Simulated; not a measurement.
Runs of the program on TcS2. Symmetry: R-3m, No. 166, trigonal system. Conventional cell: a = 3.666 Å, b = 3.666 Å, c = 16.625 Å, α = 90.00°, β = 90.00°, γ = 120.00°. Tc (site symmetry -3m) has 6 S at 2.51 Å as nearest neighbours. Around S (site symmetry 3m) lie 3 Tc at 2.51 Å. The cell was built by a generator and needn't be a form met in nature.

```csv
level,spin,U,fixed moment (μB),hubbard projectors,double counting,gap on the mesh (eV),pressure (GPa),moment (μB),largest force (eV/Å)
LDA+U,"collinear, ferromagnetic start",Tc d U = 6 eV,-,ortho-atomic (the default),fll (the default),0.72,-6.2,3.00,0.61
LDA+U,"collinear, random start",Tc d U = 7 eV,-,ortho-atomic (the default),fll (the default),(c),(b),3.00,0.46
PBEsol,"collinear, program default start",-,0,-,-,-,-17.0,0.00,1.49
PBEsol+U,"collinear, ferromagnetic start",Tc d U = 5 eV,3,ortho-atomic (the default),fll (the default),-,(a),3.00,0.57
```

Alike in all rows: task single point; potentials or basis built-in PAW earlier set; cell as given; k mesh 6 × 6 × 6; cutoff (eV) 500; smearing gaussian 0.05 eV.

Q: Fill in the values left out.

A: (a) -4.8; (b) -4.7; (c) 0.56.

Caveats: the PAW data sets come from PBE, with cores solved anew for the run's functional, which leaves a small shift of forces and pressure; the magnetic or orbital state may not be the lowest (some runs); the total moment is fixed, so each spin has its own Fermi level (some runs); the thresholds are loose for stress (some runs); forces of over 1 eV/Å show positions far from the minimum, so gaps and moduli don't describe the material at rest (some runs).

A k mesh can miss the band edges, and the runs leave out spin-orbit coupling on Tc.

Wall-clock times with 3 atoms in the input: PBEsol+U single point, 9.9 s; LDA+U single point (2 runs), 8.6 to 12 s each; PBEsol single point, 10 s. They ran on one thread of Intel Xeon at 2.3 GHz. Launch command: `dft run input.yaml --threads 1 --pin off --max-ram 3584MiB --backend cpu --events-out ev --progress --plain --runs-dir out`. This isn't a like-for-like benchmark. The hosts were shared, so the times are rough. The program was a development build.
